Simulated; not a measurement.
Input and output of a single-point calculation on In2AsN, ordered on the zincblende lattice (P-4m2) with 8 atoms a cell (HSE06). Cell and atoms come from a relaxation with r2SCAN.

```yaml
crystal:
  lattice:
    - [3.9765203966, 0.0, 0.0]
    - [0.0, 3.9765203966, 0.0]
    - [0.0, 0.0, 10.7046473419]
  atoms:
    - { symbol: "N", position: [0.5, 0.0, 0.0917160493] }
    - { symbol: In, position: [0.5, 0.5, 0.0] }
    - { symbol: "N", position: [0.0, 0.5, 0.9082839507] }
    - { symbol: In, position: [0.0, 0.0, 0.80808075] }
    - { symbol: As, position: [0.5, 0.0, 0.6534692035] }
    - { symbol: In, position: [0.5, 0.5, 0.5] }
    - { symbol: As, position: [0.0, 0.5, 0.3465307965] }
    - { symbol: In, position: [0.0, 0.0, 0.19191925] }
kpoints:
  mp_grid: { grid: [4, 4, 2] }
  band_path:
    path:
      - [0.0, 0.0, 0.0]
      - [0.0, 0.5, 0.0]
      - [0.5, 0.5, 0.0]
      - [0.0, 0.0, 0.5]
      - [0.0, 0.5, 0.5]
      - [0.5, 0.5, 0.5]
      - [0.0, 0.0, 0.15]
    npoints: 1
hamiltonian:
  xc: hse06
scf:
  occupations: { method: fermi_dirac, width: 0.02 }
  n_extra_bands: 6
output:
  forces: true
  stress: true
  eigenvalues: true
```

In the abridged output below, numbers in square brackets stand for lines, or ends of lines, that were taken out.
```
Functional definition: HSE06
Crystal: 8 atoms, lattice volume = 169.270 Å³
Basis set: ecut = 420 eV, 3323 PW (Γ)
Bands: 52, of which v1, the nominal top of the filled ones, is band 46 counted from 1 (45 counted from 0)
Symmetry: 8 space group operations
Space group: P-4m2 (ITA 115)
k-points: 12 of 32
[warm-up without exact exchange]
SCF 1 converged in 10 iterations: F = -32870.685904 eV  dr2 = 4.18e-10
[exact exchange on]
Exchange kernel: α = 0.2500, screened, ω = 0.2079 Å⁻¹, Wigner–Seitz truncation, v(0) = 1038.2048 eV·Å³, q-mesh 4×4×2
SCF 2 stopped early in 6 iterations: F = -32888.539322 eV  dr2 = 8.71e-6
hybrid outer 1: dexx = +3.776e-2 eV, tail = 1.34e-4 eV
SCF 3 converged in 6 iterations: F = -32888.538967 eV  dr2 = 2.15e-9
hybrid outer 2: dexx = +2.094e-6 eV, tail = 6.02e-8 eV, Δε = 2.20e-3 eV, ΔF = 3.83e-3 eV/Å
Free energy (F): -32888.538966 eV
Internal energy: -32888.535968 eV  (E = F + TS)
E sigma→0 (E₀):  -32888.537467 eV
Entropy (-TS):   -0.002998 eV (-0.375 meV/atom)
[1]
--- Forces (eV/Å), atoms counted from 1 ---
[2]
--- Stress (GPa, compression-positive) ---
       -0.340168       0.000000       0.000000
        0.000000      -0.340168       0.000000
        0.000000       0.000000      -0.277364
  P = ⅓ Tr σ = -0.3192 GPa (-3.192 kbar)
--- Band table (eV; the first three rows and the last of 12) ---
[3]
```

The rows of the band table are 0: (0, 0, 0) = Γ, 1: (0, 0, -1/2) = Z, 2: (0, 1/4, 0), 11: (-1/2, -1/2, -1/2) = A.

Task: Give the withheld lines. They hold the Fermi energy and the band table, the forces.

Result:
```
[1]
Fermi energy:    8.621839 eV
[2]
  atom   1  N       0.00000      0.00000      0.02436
  atom   2  In      0.00000      0.00000      0.00000
  atom   3  N       0.00000      0.00000    -0.02436
  atom   4  In      0.00000      0.00000      0.05321
  atom   5  As      0.00000      0.00000    -0.01884
  atom   6  In      0.00000      0.00000      0.00000
  atom   7  As      0.00000      0.00000      0.01884
  atom   8  In      0.00000      0.00000    -0.05321
[3]
  k-point 0: bands = […, 6.2406, 7.3459, 7.3459, 7.8963, 8.2206, 8.6128, 8.6128, 11.2164, 11.8335, 12.1695, …]
  k-point 1: bands = […, 6.1487, 6.2902, 7.4957, 7.4957, 8.5406, 8.5406, 10.1094, 10.5761, 11.6919, 11.7742, …]
  k-point 2: bands = […, 6.2484, 6.5949, 6.7996, 7.2109, 7.6580, 8.5458, 10.2760, 11.2057, 11.7281, 12.3894, …]
  k-point 11: bands = […, 5.2817, 5.4111, 5.5162, 5.7025, 5.7025, 5.7229, 11.5383, 11.5383, 11.9533, 12.1328, …]
```
Only the leading digits can be foreseen; the rest is this run's record.

With HSE06 the gap closes, the bands meeting at Γ. (Only one starting filling was tried, which a hybrid may keep.) Edges are sought over the mesh and the listed points. The mean stress, -0.3 GPa, is small, and the program warns that its thresholds are loose for a hybrid's stress. The largest force is 0.05 eV/Å.

Command: `dft run input.yaml --threads 4 --pin off --max-ram 6451MiB --backend cpu --events-out ev --progress --plain --runs-dir out`. Wall time 2 min on 4 threads of Arm Neoverse V2, on a shared host, load about 0.4 per core; peak host memory 2.7 GiB.

All values are calculated for a non-magnetic cell, which may be hypothetical.

Spin-orbit coupling is left out, which matters wherever the heavy atoms make up the band edges.

The meshes of the hybrids are coarse, so their gaps aren't converged to the digits shown.
